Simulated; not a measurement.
An input:

```yaml
crystal:
  lattice:
    - [3.7782712642, 0.0, 0.0]
    - [-1.8891356321, 3.2720788972, 0.0]
    - [0.0, 0.0, 5.7607701755]
  atoms:
    - { symbol: Tl, position: [0.3333333333, 0.6666666667, 0.25] }
    - { symbol: Tl, position: [0.6666666667, 0.3333333333, 0.75] }
hamiltonian:
  xc: blyp
  pseudopotentials:
    kind: paw_fr
    paw:
      Tl: "pseudopotentials/Tl.paw"
basis:
  ecutwfc: 420
  fft_grid_basis: typed
kpoints:
  mp_grid: { grid: [10, 10, 6], shift: [0, 0, 0] }
magnetization:
  noncollinear: true
  spin_orbit: true
scf:
  occupations: { method: fermi_dirac, width: 0.1 }
```

Output

```
Engine: dft, x86_64-unknown-linux-gnu
Pseudopotentials: kind: paw_fr
Pseudopotential: Tl, paw_fr, valence charge 13, recommended cutoff 420 eV (normal) 
Functional definition: BLYP
  parameter beta = 0.0042
  parameter a = 0.04918
  parameter b = 0.132
  parameter c = 0.2533
  parameter d = 0.349
  exchange = b88_x(beta = beta)
  correlation = lyp_c(a = a, b = b, c = c, d = d)
non-collinear run that drives no moment, with spin-orbit: no starting moment large enough to seed its density (crystal.atoms[].spin), no starting occupations that ask for one, no magnetisation constraint and no magnetic field, so the semilocal B_xc is pinned to zero
Crystal: 2 atoms, lattice volume = 71.219 Å³
Basis set: ecut = 420 eV, 1399 PW (Γ), exchange–correlation on 54×54×80 points (8 copies of the dense FFT grid, shifted against one another)
Bands: 34, of which v1, the nominal top of the filled ones, is band 26 counted from 1 (25 counted from 0)
Symmetry: 24 space group operations + 24 with time reversal
Magnetic group: BNS 194.264 (UNI 1494), of the structure as read, at distance tolerance 4.1e-5 Å
k-points: 56 of 600
Projection manifold: j_resolved (fully-relativistic pseudo-atomic orbitals)
Non-local potential: Tl, projectors of the file, l = 0: 2, l = 1: 4, l = 2: 4, l = 3: 2
PAW form: soft (Blöchl's): semilocal exchange-correlation on the pseudo side does not see the compensation charge
PAW frozen core: Tl, regenerated for the run's functional, and the local potential with it (the file was generated under x = pbe(κ = 0.804, μ = 0.2195149727645171), c = pbe(β = 0.06672455060314922))
PAW one-centre angular grid: Tl, 590 points (default); XC on 96 Gauss nodes
Initial density: superposition of atomic densities (chi_scale 0.1, normalization cell)
Initial wavefunctions: pseudopotential atomic-orbital guess
Functional: x = b88, c = lyp
SCF iter   1: F=—  HF=-23016.850258 eV  |F-HF|=—  |Δ(HF+E_count)|=         —  Δρ=9.65e-3  dr2=8.72e-2  dr2_m=0.00e0 (ungated)  ethr=3.10e-3  |M|=0.00e0 ∫|m|=0.00e0 μB  |m|>n=0.0e0 m-floor=0.0e0 τ_xc=0.0e0  β_m=0.30  ⟨swp⟩=7.3  Hψ=4570  notcnv=0
spin=Noncollinear: Kerker preconditioning applied to the charge; magnetization (m_x, m_y, m_z) channels mix plain (no charge-response kernel on spin).
SCF iter   2: F=—  HF=-23016.824426 eV  |F-HF|=—  |Δ(HF+E_count)|=   2.58e-2  Δρ=6.47e-3  dr2=4.18e-2  dr2_m=0.00e0 (ungated)  ethr=3.35e-4  |M|=0.00e0 ∫|m|=0.00e0 μB  |m|>n=0.0e0 m-floor=0.0e0 τ_xc=0.0e0  β_m=0.59  ⟨swp⟩=1.2  Hψ=1259  notcnv=0  defer=14
SCF iter   3: F=—  HF=-23016.808506 eV  |F-HF|=—  |Δ(HF+E_count)|=   1.59e-2  Δρ=1.50e-3  dr2=1.29e-3  dr2_m=0.00e0 (ungated)  ethr=1.61e-4  |M|=0.00e0 ∫|m|=0.00e0 μB  |m|>n=0.0e0 m-floor=0.0e0 τ_xc=0.0e0  β_m=0.80  ⟨swp⟩=2.0  Hψ=1803  notcnv=0  defer=14
SCF iter   4: F=—  HF=-23016.808618 eV  |F-HF|=—  |Δ(HF+E_count)|=   1.12e-4  Δρ=3.63e-4  dr2=1.71e-4  dr2_m=0.00e0 (ungated)  ethr=4.98e-6  |M|=0.00e0 ∫|m|=0.00e0 μB  |m|>n=0.0e0 m-floor=0.0e0 τ_xc=0.0e0  β_m=0.82  ⟨swp⟩=2.7  Hψ=1720  notcnv=0  defer=52
SCF iter   5: F=—  HF=-23016.808613 eV  |F-HF|=—  |Δ(HF+E_count)|=   4.23e-6  Δρ=1.27e-4  dr2=1.88e-5  dr2_m=0.00e0 (ungated)  ethr=6.57e-7  |M|=0.00e0 ∫|m|=0.00e0 μB  |m|>n=0.0e0 m-floor=0.0e0 τ_xc=0.0e0  β_m=0.91  ⟨swp⟩=3.0  Hψ=1660  notcnv=0  defer=52
SCF iter   6: F=—  HF=-23016.808622 eV  |F-HF|=—  |Δ(HF+E_count)|=   9.00e-6  Δρ=2.91e-5  dr2=1.31e-6  dr2_m=0.00e0 (ungated)  ethr=7.23e-8  |M|=0.00e0 ∫|m|=0.00e0 μB  |m|>n=0.0e0 m-floor=0.0e0 τ_xc=0.0e0  β_m=0.96  ⟨swp⟩=2.0  Hψ=1102  notcnv=0  defer=52
SCF iter   7: F=—  HF=-23016.808623 eV  |F-HF|=—  |Δ(HF+E_count)|=   4.29e-7  Δρ=1.09e-5  dr2=1.64e-7  dr2_m=0.00e0 (ungated)  ethr=5.05e-9  |M|=0.00e0 ∫|m|=0.00e0 μB  |m|>n=0.0e0 m-floor=0.0e0 τ_xc=0.0e0  β_m=0.98  ⟨swp⟩=2.0  Hψ=1086  notcnv=0  defer=52
SCF iter   8: F=-23016.808623 eV  HF=-23016.808623 eV  |F-HF|=6.14e-9  |Δ(HF+E_count)|=   6.95e-9  Δρ=2.12e-6  dr2=3.55e-9  dr2_m=0.00e0 (ungated)  ethr=3.85e-10  |M|=0.00e0 ∫|m|=0.00e0 μB  |m|>n=0.0e0 m-floor=0.0e0 τ_xc=0.0e0  ⟨swp⟩=2.0  Hψ=1906  notcnv=0
SCF 1 converged in 8 iterations: F = -23016.808623 eV  dr2 = 3.55e-9
SCF converged after 8 iterations
Magnetization: |M| = 0.0000 μB,  M = (+0.0000, +0.0000, +0.0000) μB
Absolute magnetization: 0.0000 μB (∫|m|)
  site 0: m = (+0.0000, +0.0000, +0.0000) μB, |m| = 0.0000 μB  (R = 1.49 Å)
  site 1: m = (+0.0000, +0.0000, +0.0000) μB, |m| = 0.0000 μB  (R = 1.49 Å)
Free energy (F): -23016.808623 eV
Harris-Foulkes:  -23016.808623 eV  (|F-HF|=6.14e-9)
Internal energy: -23016.771663 eV  (E = F + TS)
E sigma→0 (E₀):  -23016.790143 eV
Entropy (-TS):   -0.036960 eV (-18.480 meV/atom)
Fermi energy:    7.878435 eV
--- Per-component energies (eV) ---
  E_band       = -41.975572
  E_kinetic    = 664.864586
  E_local      = -1998.149084  (includes V_loc(G=0)·N_el)
  E_nonlocal   = 629.467336
  E_hartree    = 738.874945
  E_xc         = -455.206898
  E_vxc        = -277.445852  (∫ρ·V_xc dr)
  E_paw        = -20461.366190  (= ΣΔE_a)
  E_vpaw       = -538.463161  (= ΣTr[D̂ρ^β])
  E_aug_tail   = 0.000059  (compensation charges beyond the density's cutoff)
  E_ewald      = -2134.982665
  E_core_change = -0.273751  (= ΣΔE_core)
  E_smearing   = -0.036960  (= −TS)
  E_closure    = 0.000000  (closes the sum)
  Σ components = -23016.808623   (vs F -23016.808623, Δ=0.00e0)
```

A run of the calculation behind this (2 atoms in its input) took 3.8 s on 4 threads (processor not recorded). The program was a development build.
